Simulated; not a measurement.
# Structures of MgCl₃: which is lowest?

Plane-wave DFT with scalar-relativistic PAW potentials, cutoff 420 eV, Γ-centred meshes chosen by cell and gap, Gaussian smearing with energies taken to zero width. Every cell was relaxed (cell and atoms) in a run of its own, within the symmetry of its start. Functional: PBE.

Relaxed structures (starts from databases or built by putting these elements on another compound's sites):
A. R-3m, 8 atoms in the computed cell, a = 6.997 Å, c = 8.595 Å; sites (symmetry × multiplicity) Mg -3m × 3, Cl .2/m × 9; start: built
B. P6_3/mmc, 8 atoms in the computed cell, a = 4.490 Å, c = 13.238 Å; sites (symmetry × multiplicity) Mg -6m2 × 2, Cl -6m2 × 2 + 3m. × 4; start: built

Problem. Rank them by energy. Could pressure change the order?

Solution.
| structure | group | E − E(lowest) (meV/atom) | V (Å³/atom) | gap on mesh (eV) |
| --- | --- | --- | --- | --- |
| A | R-3m | 0.0 | 30.37 | 0.00 |
| B | P6_3/mmc | 109 | 28.89 | 0.00 |

A is lowest, 109 meV/atom under B. B is denser by 1.48 Å³/atom, so pressure favours it: ΔE/ΔV, with ΔE in eV and 1 eV/Å³ = 160.2 GPa, gives about 12 GPa for equal enthalpy if both cells were rigid, a rough figure since the two compress differently. Other structures may lie lower than all of these, and vibrations aren't counted.

Spin polarisation was left out, and a magnetic state may lie lower.

Cost: of two timed runs behind this (PBE cell relaxation; inputs of 8 atoms), the shorter took 32 s of wall time and the longer 43 s, on one thread of Arm Neoverse V1 or Intel Xeon 6975P-C (Granite Rapids). Launch command: `dft run input.yaml --threads 1 --pin off --max-ram 2560MiB --backend cpu --events-out ev --progress --plain --runs-dir out`. The hosts were shared with other jobs. The program was a development build.
